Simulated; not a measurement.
The calculation used an electronic-structure code, DFT PBE, scalar-relativistic, plane waves, PAW. All cells share a 420 eV cutoff and Γ-centred k meshes spaced at most about 0.3 Å⁻¹ (about 0.25 or finer for metals, 2π included). No spin polarisation.

Each guess is relaxed in cell and atoms at zero pressure, on a coarse mesh first where it starts far from rest and then on a converged one. The steps can't lower the symmetry of the start, but it can rise. Energies are static (0 K, no zero-point motion).

Two unrelaxed guesses for Ca₃Sn₂N:

A.

Space group P6/mmm (No. 191). a = 6.554 Å, b = 6.554 Å, c = 3.598 Å, α = 90.00°, β = 90.00°, γ = 120.00°
```csv
atom,site,symmetry,x,y,z
Ca,3g,mmm,0.5000,0.0000,0.5000
Sn,2c,-6m2,0.3333,0.6667,0.0000
N,1a,6/mmm,0.0000,0.0000,0.0000
```

B.

Space group P6/mmm (No. 191). a = 5.304 Å, b = 5.304 Å, c = 6.280 Å, α = 90.00°, β = 90.00°, γ = 120.00°
| atom | site | symmetry | x | y | z |
| --- | --- | --- | --- | --- | --- |
| Ca | 3g | mmm | 0.5000 | 0.0000 | 0.5000 |
| Sn | 2e | 6mm | 0.0000 | 0.0000 | 0.7490 |
| N | 1b | 6/mmm | 0.0000 | 0.0000 | 0.5000 |

Question: Where do they end, and which end is lower?

Answer: B ends lower, by 200 meV/atom. A: P6/mmm at 22.3 Å³/atom → P6/mmm at 33.1 Å³/atom; B: P6/mmm at 25.5 Å³/atom → P6/mmm at 46.9 Å³/atom. The shortest distance is 3.15 Å (Ca–Sn) in the end of A and 2.06 Å (Sn–N) in the end of B. End of A. Conventional cell: a = 6.829 Å, c = 4.916 Å. Ca has 4 Sn at 3.15 Å, 4 Ca at 3.41 Å and 4 N at 4.21 Å; around Sn lie 6 Ca at 3.15 Å, 3 Sn at 3.94 Å and 3 N at 3.94 Å; N has 6 Sn at 3.94 Å and 12 Ca at 4.21 Å (long against the sum of covalent radii). End of B. Conventional cell: a = 6.469 Å, c = 7.769 Å. Ca has 2 N at 3.23 Å, 4 Ca at 3.23 Å and 4 Sn at 3.83 Å; around Sn lie 1 N at 2.06 Å, 1 Sn at 3.66 Å, 6 Ca at 3.83 Å and 1 Sn at 4.11 Å; N has 2 Sn at 2.06 Å and 6 Ca at 3.23 Å.

Ends held by symmetry can be saddle points. Neither end is the lowest form computed: that has space group P-3m1 (No. 164) and lies 1.20 eV/atom below the better end. Even the lowest of the cells shown lies +0.58 eV/atom against the elements. N stands nearly free of neighbours here, and without spin polarisation the energy of such atoms comes out too high. A magnetic state wasn't ruled out in cells without spin, among them P6/mmm at 46.9 Å³/atom, P6/mmm at 33.1 Å³/atom. Some types were kept out of the candidates beforehand, so the set may lack a known form.
